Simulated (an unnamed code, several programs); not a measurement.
La₂YN₃ as one 6-atom ordering (Immm) on the rocksalt lattice, relaxed with PBE in the unnamed code (plane waves, PAW): the symmetry is Immm (No. 71, orthorhombic); conventional cell a = 3.649 Å, b = 5.175 Å, c = 11.043 Å, 17.38 Å³ an atom. Y has 6 N at 2.50–2.59 Å; N has 4 La at 2.58 Å and 2 Y at 2.59 Å; La has 6 N at 2.58–2.70 Å; N has 2 Y at 2.50 Å and 4 La at 2.59–2.70 Å. The cell was then scaled with its shape and fractional coordinates held, which makes it stiffer than a relaxed compression. Note: simulated data, non-magnetic, for a generated structure that need not be the stable one.

| V (Å³/atom) | E (meV/atom) |
| --- | --- |
| 16.333 | 28.40 |
| 17.375 | 0.00 |
| 17.896 | 6.11 |
| 18.418 | 23.26 |

Question: Pass a cubic E = c₀ + c₁u + c₂u² + c₃u³, with u = V − 17.505 Å³, through these points.

Answer: c₀ = 0.39, c₁ = +6.019, c₂ = 22.894, c₃ = -2.2470 (meV and Å³).

Question: Where is the minimum, and what bulk modulus follows?

Answer: dE/du = 0 at u = -0.129, so V₀ = 17.38 Å³. B = V₀ d²E/dV² = 17.38 × (2c₂ + 6c₃u) = 17.38 × 47.527 = 826 meV/Å³, and 1 meV/Å³ is 0.16022 GPa: 132 GPa. A third-order Birch-Murnaghan fit to all five points gives 17.37 Å³ and 131 GPa.

Question: Predict the energy and the pressure at the withheld volume, 16.854 Å³.

Answer: With u = -0.651: E ≈ 6.79 meV and P = −dE/dV ≈ +4.27 GPa. The run gives 6.72 meV and, from its stress, +4.26 GPa.

Cost: 5 of the runs behind this (PBE single point; inputs of 6 atoms) needed 7.9 to 12 s of wall time each (median 9.1 s), on 2 threads of Intel Xeon Platinum 8488C (Sapphire Rapids). Launch command: `dft run input.yaml --threads 2 --pin off --max-ram 3686MiB --backend cpu --events-out ev --progress --plain --runs-dir out`. The hosts were shared, and the unnamed code was a development build.
